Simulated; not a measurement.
## A trial form of As

Computed with DFT PBE, scalar-relativistic, plane waves, PAW. Cutoff 420 eV, Gaussian smearing, Γ-centred meshes. Cell and atoms relax first on a coarse mesh and then on a finer one. In between, the cell is made exact in the group found at 0.06 Å. In metals the finer mesh still leaves noise of several meV/atom or more. The steps can't lower the symmetry of their start. No spin polarisation.

The guess for As was made by a generator: one element on all sites of the CeSnAu type (P6_3mc, No. 186). Lengths were set from tabulated atomic sizes, so they are only a guess.

```xyz
6
Lattice="4.5043 0.0000 0.0000 -2.2521 3.9008 0.0000 0.0000 0.0000 7.3524" Properties=species:S:1:pos:R:3 pbc="T T T"
As    0.0000    0.0000    0.1710
As    0.0000    0.0000    3.8472
As    2.2521    1.3003    5.8922
As    0.0000    2.6005    2.2160
As    2.2521    1.3003    1.6175
As    0.0000    2.6005    5.2937
```

Energies count from the standard state of As at the same level.

Question: What does it relax into?

Answer: The symmetry goes from P6_3mc (No. 186) to P6_3/mmc (No. 194). The volume per atom shrinks by 4.0 %, from 21.5 to 20.7 Å³. The shortest distance goes from 2.67 Å (As–As) to 2.70 Å (As–As). The energy falls by about 0.29 eV/atom (the start's value is from the coarse mesh). The end is written in a standard setting, so origin, axes and order of atoms can differ from the start's. Conventional cell: a = 3.777 Å, c = 10.042 Å. As on a site of symmetry -6m2 is surrounded by 6 As at 2.77 Å; As on a site of symmetry 3m has 6 As at 2.70–2.77 Å.

```cif
data_structure
_symmetry_space_group_name_H-M 'P 1'
_symmetry_Int_Tables_number 1
_cell_length_a 3.7772
_cell_length_b 3.7772
_cell_length_c 10.0419
_cell_angle_alpha 90.000
_cell_angle_beta 90.000
_cell_angle_gamma 120.000
_cell_volume 124.07
loop_
_atom_site_label
_atom_site_type_symbol
_atom_site_fract_x
_atom_site_fract_y
_atom_site_fract_z
_atom_site_occupancy
As1 As 0.00000 0.00000 0.75000 1
As2 As 0.00000 0.00000 0.25000 1
As3 As 0.66667 0.33333 0.57919 1
As4 As 0.33333 0.66667 0.07919 1
As5 As 0.66667 0.33333 0.92081 1
As6 As 0.33333 0.66667 0.42081 1
```

Question: Give its energy and gap.

Answer: The energy over the standard state is +0.18 eV/atom. The gap on the 12×12×4 mesh of the 6-atom cell is 0 eV (a metal).

It lies above the standard state, so it could only be metastable.

The last run used Gaussian smearing of 0.10 eV. The reference form of As is held partly by dispersion forces, which this level lacks. Symmetry constrained the relaxation, so the result can be a saddle point. In all, the 3 runs took 8.9 min on 1 thread of Intel(R) Xeon(R) Processor @ 2.50GHz (Skylake/Cascade Lake), on a shared host.
